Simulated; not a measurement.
Input

```yaml
crystal:
  lattice:
    - [-1.7630477005, 1.7630477005, 1.7630477005]
    - [1.7630477005, -1.7630477005, 1.7630477005]
    - [1.7630477005, 1.7630477005, -1.7630477005]
  atoms:
    - { symbol: Zr, position: [0.0, 0.0, 0.0] }
hamiltonian:
  xc: pbesol
  pseudopotentials:
    kind: paw
    paw:
      Zr: "pseudopotentials/Zr.paw"
basis:
  ecutwfc: 420
  fft_grid_basis: typed
kpoints:
  mp_grid: { grid: [21, 21, 21], shift: [0, 0, 0] }
magnetization:
  spin_polarized: false
scf:
  occupations: { method: fermi_dirac, width: 0.1 }
```

and its output:

```
Warning: the record states the generating functional pbe (its physics header spells it `PBE`), which answers neither for hamiltonian.xc's functional nor for the pbesol family's — results may be inconsistent (PPs are generated against a specific XC)
Engine: dft, aarch64-unknown-linux-gnu
Pseudopotentials: kind: paw
Pseudopotential: Zr, paw, valence charge 12, recommended cutoff 420 eV (normal) 
Functional definition: PBEsol
  exchange = pbesol_x
  correlation = pbesol_c
Crystal: 1 atoms, lattice volume = 21.921 Å³
Basis set: ecut = 420 eV, 429 PW (Γ)
Bands: 10, of which v1, the nominal top of the filled ones, is band 6 counted from 1 (5 counted from 0)
Symmetry: 48 space group operations
Space group: Im-3m (ITA 229), of the structure as read, at distance tolerance 2.8e-5 Å
k-points: 286 of 9261
Non-local potential: Zr, projectors of the file, l = 0: 3, l = 1: 2, l = 2: 2, l = 3: 2
PAW form: soft (Blöchl's): semilocal exchange-correlation on the pseudo side does not see the compensation charge
PAW frozen core: Zr, regenerated for the run's functional, and the local potential with it (the file was generated under x = pbe(κ = 0.804, μ = 0.2195149727645171), c = pbe(β = 0.06672455060314922))
PAW one-centre angular grid: Zr, 590 points (default); XC on 64 Gauss nodes
Initial density: superposition of atomic densities (neutral atoms: chi_scale 0, normalization atom), corrected by the library's trained network
Initial wavefunctions: pseudopotential atomic-orbital guess
Functional: x = pbesol(κ = 0.804, μ = 0.12345679012345678), c = pbesol(β = 0.046)
SCF iter   1: F=—  HF=-4128.599196 eV  |F-HF|=—  |Δ(HF+E_count)|=         —  Δρ=2.93e-3  dr2=9.08e-4  ethr=1.77e-3  ⟨swp⟩=5.0  Hψ=16123  notcnv=0
SCF iter   2: F=—  HF=-4128.598761 eV  |F-HF|=—  |Δ(HF+E_count)|=   4.35e-4  Δρ=1.33e-3  dr2=1.70e-4  ethr=7.57e-6  ⟨swp⟩=2.6  Hψ=6447  notcnv=0
SCF iter   3: F=—  HF=-4128.598786 eV  |F-HF|=—  |Δ(HF+E_count)|=   2.54e-5  Δρ=1.84e-4  dr2=3.81e-6  ethr=1.42e-6  ⟨swp⟩=1.0  Hψ=2860  notcnv=0
SCF iter   4: F=—  HF=-4128.598786 eV  |F-HF|=—  |Δ(HF+E_count)|=   5.51e-8  Δρ=1.60e-5  dr2=2.38e-8  ethr=3.17e-8  ⟨swp⟩=2.5  Hψ=4629  notcnv=0
iter 5 did not close the SCF: its close was put off for the readings that it lacked (scf_convergence_deferred on its scf_iter line)
SCF iter   5: F=-4128.598786 eV  HF=-4128.598786 eV  |F-HF|=8.64e-11  |Δ(HF+E_count)|=   7.50e-9  Δρ=3.26e-6  dr2=7.35e-10  ethr=1.99e-10  ⟨swp⟩=1.2  Hψ=3009  notcnv=0
SCF iter   6: F=-4128.598786 eV  HF=-4128.598786 eV  |F-HF|=3.64e-12  |Δ(HF+E_count)|=  1.10e-10  Δρ=2.29e-7  dr2=4.78e-12  ethr=6.12e-12  ⟨swp⟩=1.0  Hψ=8316  notcnv=0
SCF 1 converged in 6 iterations: F = -4128.598786 eV  dr2 = 4.78e-12
SCF converged after 6 iterations
Free energy (F): -4128.598786 eV
Harris-Foulkes:  -4128.598786 eV  (|F-HF|=3.64e-12)
Internal energy: -4128.542728 eV  (E = F + TS)
E sigma→0 (E₀):  -4128.570757 eV
Entropy (-TS):   -0.056059 eV (-56.059 meV/atom)
Fermi energy:    14.564358 eV
--- Per-component energies (eV) ---
  E_band       = -84.537251
  E_kinetic    = 334.250904
  E_local      = -600.361839  (includes V_loc(G=0)·N_el)
  E_nonlocal   = 82.830182
  E_hartree    = 185.734218
  E_xc         = -160.656594
  E_vxc        = -190.633895  (∫ρ·V_xc dr)
  E_paw        = -2900.464995  (= ΣΔE_a)
  E_vpaw       = -82.091060  (= ΣTr[D̂ρ^β])
  E_aug_tail   = 0.000023  (compensation charges beyond the density's cutoff)
  E_ewald      = -1070.040347
  E_core_change = 0.165720  (= ΣΔE_core)
  E_smearing   = -0.056059  (= −TS)
  E_closure    = 0.000000  (closes the sum)
  Σ components = -4128.598786   (vs F -4128.598786, Δ=0.00e0)
```

Timing: the run behind this took 1.4 s on 2 threads (processor not recorded). The program was a development build.
